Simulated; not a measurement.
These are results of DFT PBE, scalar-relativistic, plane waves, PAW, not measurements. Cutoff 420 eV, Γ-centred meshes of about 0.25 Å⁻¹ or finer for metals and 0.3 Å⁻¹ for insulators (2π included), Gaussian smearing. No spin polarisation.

Relaxed structures of Zr2Si4GePd, with energies over the first row. Coordination counts Pd, Si or Zr atoms around Ge (for each partner element, those within 1.25 times its shortest distance or 1.15 times the sum of covalent radii, where it is the nearest in units of that sum or under 1.3; a plus sign parts groups by distance over the sum of covalent radii).

```
#    form                                       sites  V (Å³/atom)  coordination  ΔE (meV/atom)
1    Pmmn  Zr 2b, 2a; Si 2a, 2b, 2b, 2a; Ge 2a; Pd 2b         17.3          Ge 7              0
2  P4/mmm              Zr 1d, 1a; Si 4i; Ge 1b; Pd 1c         16.6          Ge 4            107
3  P4/mmm              Zr 1d, 1b; Si 4i; Ge 1c; Pd 1a         16.8        Ge 2+8            144
```

A further structure, relaxed alike:

```cif
data_structure
_symmetry_space_group_name_H-M 'I-42m'
_symmetry_Int_Tables_number 121
_cell_length_a 5.9664
_cell_length_b 5.9664
_cell_length_c 7.4599
_cell_angle_alpha 90.000
_cell_angle_beta 90.000
_cell_angle_gamma 90.000
_cell_volume 265.56
loop_
_atom_site_label
_atom_site_type_symbol
_atom_site_symmetry_multiplicity
_atom_site_Wyckoff_symbol
_atom_site_fract_x
_atom_site_fract_y
_atom_site_fract_z
_atom_site_occupancy
Zr1 Zr 4 c 0.00000 0.50000 0.00000 1
Si1 Si 8 i 0.79837 0.20163 0.75079 1
Ge1 Ge 2 b 0.00000 0.00000 0.50000 1
Pd1 Pd 2 a 0.00000 0.00000 0.00000 1
```

Q: Where does it fall in the ranking, and at what energy?

A: It falls between rows 1 and 2, 29 meV/atom above row 1, with space group I-42m (No. 121) and 16.6 Å³/atom. Counting Pd, Si or Zr atoms around Ge, this cell has Ge 8+4 and row 1 has Ge 7. Row 1 holds Si–Si chains (shortest 2.34 Å); in this cell the shortest Si–Si distance is 3.04 Å. Around Zr lie 8 Si at 2.84–2.85 Å, 2 Ge at 2.98 Å and 2 Pd at 2.98 Å; Si has 1 Pd at 2.52 Å, 1 Ge at 2.53 Å, 4 Zr at 2.84–2.85 Å, 4 Si at 3.04 Å, 1 Ge at 3.13 Å and 1 Pd at 3.14 Å; Ge has 4 Si at 2.53 Å, 4 Zr at 2.98 Å and 4 Si at 3.13 Å; around Pd lie 4 Si at 2.52 Å, 4 Zr at 2.98 Å and 4 Si at 3.14 Å.

For metals, differences of a few meV/atom aren't resolved. Trial moments fell under 0.15 μB along the way in Pmmn, I-42m and P4/mmm; another start might hold them. Cells relaxed within their symmetry can be saddle points.

Wall time of the runs with 8 to 16 atoms in the input, where recorded: PBE single point (4 runs), 13 to 61 s each on one thread; PBE cell relaxation (4 runs), 49 s to 2.4 min each on 1 to 4 threads. They ran on Intel Xeon Platinum 8259CL (Skylake/Cascade Lake) or Intel Xeon Platinum 8488C (Sapphire Rapids). Launch command of the longest: `dft run input.yaml --threads 1 --pin off --max-ram 2560MiB --backend cpu --events-out ev --progress --plain --runs-dir out`. This isn't a like-for-like benchmark. The hosts were shared with other jobs. The program was a development build.
